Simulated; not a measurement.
## A decomposition energy, worked out: Al3GaN4

Level of theory: DFT PBE, scalar-relativistic, plane waves, PAW. Settings: cutoff 420 eV, Γ-centred meshes spaced at most about 0.3 Å⁻¹ (2π included), Gaussian smearing. No spin polarisation.

Energies over the elements count from the elements' standard structures at the same level (N₂ as a molecule), with no fitted energy shifts.

Temperature and zero-point effects are left out.

A trial structure of Al3GaN4 (reached from: Al and Ga ordered on zinc blende sites; relaxed: space group I-42m (No. 121), a = 4.439 Å, c = 8.875 Å) has a formation energy of -1.120 eV/atom. At its composition the lowest mixture among the elements and 8 reference phases computed alike (others may be missing) consists of these:

```csv
phase,source,ΔE_f (eV/atom)
AlN (P6_3mc),COD,-1.368
GaN (P6_3mc),Materials Project,-0.443
```

Q: Write the balanced decomposition and find its energy per atom, per formula unit and per mole of formula units.

A: Balancing Al, Ga and N gives Al3GaN4 → 3 AlN + GaN. The left side holds 8 atoms, and the products take 6/8 (AlN) and 2/8 (GaN) of them. The mixture therefore lies at 6/8 × (-1.368) + 2/8 × (-0.443) = -1.137 eV/atom. The reaction energy is -1.137 − (-1.120) = -0.017 eV/atom. Times 8 atoms that is -0.136 eV per Al3GaN4, and times 96.485 it is -13 kJ per mole of Al3GaN4. Decomposition is downhill, so the trial structure is unstable against this mixture. A margin this small is within the errors of the functional.
